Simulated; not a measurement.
# CsCl: from pressures at one cell to lattice constants

Space group Fm-3m (No. 225). a = 7.074 Å, b = 7.074 Å, c = 7.074 Å, α = 90.00°, β = 90.00°, γ = 90.00°
```json
{"atom": "Cs", "site": "4a", "symmetry": "m-3m", "x": "0.0000", "y": "0.0000", "z": "0.0000"}
{"atom": "Cl", "site": "4b", "symmetry": "m-3m", "x": "0.5000", "y": "0.0000", "z": "0.0000"}
```

The runs use the primitive cell with vectors (0.000, 3.537, 3.537), (3.537, 0.000, 3.537), (3.537, 3.537, 0.000) Å, to which the k mesh refers.

Symmetry: Fm-3m, No. 225, cubic system. Conventional cell: a = 7.074 Å, b = 7.074 Å, c = 7.074 Å, α = 90.00°, β = 90.00°, γ = 90.00°. Around Cs (site symmetry m-3m) lie 6 Cl at 3.54 Å. Around Cl (site symmetry m-3m) lie 6 Cs at 3.54 Å.

The cell was built from the rocksalt type and relaxed in the same program, and has space group Fm-3m; it needn't be a known or the stable phase.

No spin–orbit coupling, which matters for the heavy atoms here.

All-electron LAPW, scalar-relativistic.

Numerical set-up: a Γ-centred 12×12×12 k mesh, Fermi–Dirac smearing of 0.05 eV, basis error target 0.5 meV/atom, no spin polarisation.

With PBE, a Birch–Murnaghan fit over five volumes gives V0 = 44.31 Å³/atom, B0 = 12.2 GPa and B0′ = 5.12. At the listed cell (44.25 Å³/atom) the functionals give these pressures:

| functional | P (GPa) |
| --- | --- |
| PBE | 0.02 |
| LDA | -1.93 |
| PBEsol | -0.91 |
| r²SCAN | -0.38 |

Taking the stiffness at this cell, B = B0 + B0′P = 12.3 GPa, to hold for all functionals, estimate each one's zero-pressure volume for this shape.

Murnaghan's form from the cell, V0 = V (1 − B0′P/B)^(−1/B0′), gives PBEsol 41.56, r²SCAN 43.00 Å³/atom, against 44.31 for PBE; in length, PBEsol -2.1 %, r²SCAN -1.0 % from PBE. Each functional's own stiffness differs, by 20 to 30 % at times, and the shifts of volume are uncertain by as much. LDA lies too far from zero pressure for this estimate.

Cost: 8 timed runs behind this (inputs of 2 atoms) took 15 to 36 s of wall time each (median 23 s), on one thread (processor not recorded). Launch command of the longest: `dft run input.yaml --threads 1 --pin off --max-ram 2048MiB --backend cpu --events-out ev --progress --plain --runs-dir out`. The program was a development build.
